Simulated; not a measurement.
## Calculated field gradients at the nuclei for Ti5Ge3 under strain

The cell is a structure deposited in the COD, relaxed with PBE at fixed cell and then changed (z compressed by 1 %, ions relaxed).

```
Ti Ge
1.0
     7.53700    0.00000    0.00000
    -3.76850    6.52723    0.00000
     0.00000    0.00000    5.17077
Ti Ge
10 6
Direct
  0.33333 0.66667 0.00000
  0.66667 0.33333 0.50000
  0.66667 0.33333 0.00000
  0.33333 0.66667 0.50000
  0.24913 0.00000 0.25000
  0.24913 0.24913 0.75000
  0.00000 0.24913 0.25000
  0.75087 0.00000 0.75000
  0.75087 0.75087 0.25000
  0.00000 0.75087 0.75000
  0.61005 0.00000 0.25000
  0.61005 0.61005 0.75000
  0.00000 0.61005 0.25000
  0.38995 0.00000 0.75000
  0.38995 0.38995 0.25000
  0.00000 0.38995 0.75000
```

Sites (sets of like atoms) are named by element and the number of their first atom in this list.

Method: Kohn–Sham DFT, PBE, plane waves and PAW, scalar-relativistic, 420 eV cutoff, Γ-centred 6×6×7 k-points, Fermi–Dirac smearing 0.05 eV.

C_Q = eQV_zz/h, which is 24.18 MHz for Q = 1 b and V_zz = 10²¹ V/m²; η = (V_xx − V_yy)/V_zz. ν_Q = 3|C_Q|/[2I(2I − 1)].

⁴⁹Ti: I = 7/2, Q = 247.0 mb; ⁷³Ge: I = 9/2, Q = -196.0 mb. Quadrupole moments are those of Pyykkö's year-2017 table.

| site | atoms (order as listed) | first shell | C_Q (MHz) | η | ν_Q (MHz) |
| --- | --- | --- | --- | --- | --- |
| Ti1 | 1, 2, 3, 4 | 8 Ti at 2.59–3.16 Å, 6 Ge at 2.66 Å | -9.43 | 0.00 | 0.674 |
| Ti5 | 5, 6, 7, 8, 9, 10 | 5 Ge at 2.58–2.79 Å, 10 Ti at 3.16–3.25 Å | -21.8 | 0.23 | 1.56 |
| Ge | 11, 12, 13, 14, 15, 16 | 9 Ti at 2.58–2.79 Å, 2 Ge at 3.07 Å | -35.8 | 0.73 | 1.49 |

An axis of threefold or higher order runs through Ti1, so V_zz lies along it and η is zero.

With no gap above 0.1 eV, as in a metal, the gradients converge slowly in k; expect changes of a tenth or more on a denser mesh.

The run behind this (16 atoms in its input) took 36 s (wall time) on 4 threads of Intel Xeon Platinum 8375C (Ice Lake), with a peak memory of 1.6 GiB. Command: `dft run input.yaml --threads 4 --pin off --max-ram 8192MiB --backend cpu --events-out ev --progress --plain --runs-dir out`. The host was shared with other jobs. The program was a development build.
